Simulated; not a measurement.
The calculation used DFT PBE, scalar-relativistic, plane waves, PAW. All cells share a 420 eV cutoff and Γ-centred k meshes spaced at most about 0.3 Å⁻¹ (about 0.25 or finer for metals, 2π included). Cells run with spin keep no moment; the others have no spin polarisation.

All energies are static (0 K, no zero-point motion).

Two relaxed structures of Zr₃SnSe:

A. Space group Pm-3m (No. 221), cubic, a = 5.315 Å. Zr is surrounded by 2 Sn at 2.66 Å, 4 Se at 3.76 Å and 8 Zr at 3.76 Å; Sn has 6 Zr at 2.66 Å; Se is surrounded by 12 Zr at 3.76 Å.

B. Space group Pm-3m (No. 221), cubic, a = 4.982 Å. Zr is surrounded by 2 Se at 2.49 Å, 4 Sn at 3.52 Å and 8 Zr at 3.52 Å; Sn has 12 Zr at 3.52 Å; around Se lie 6 Zr at 2.49 Å.

Question: Which arrangement of the elements on these sites is preferred, and by what margin?

Answer: B is lower, by 1.04 eV/atom. The two share one framework of sites and differ in which element sits where. A has the antiperovskite type, space group Pm-3m (No. 221), 30.0 Å³/atom and no gap on its mesh; B has the antiperovskite type, space group Pm-3m (No. 221), 24.7 Å³/atom and no gap. Counting Sn or Zr atoms around Se (for each partner element, those within 1.25 times its shortest distance or 1.15 times the sum of covalent radii, where it is the nearest in units of that sum or under 1.3; the shortest distance is added where it is long for a bond), A has Se 12 from 3.8 Å and B has Se 6. The denser one is the lower, and pressure would at first widen the difference. Both come from invented guesses. The lowest form computed isn't among them: it has space group P4mm (No. 99), 25.6 Å³/atom and lies 0.36 eV/atom below the best shown.
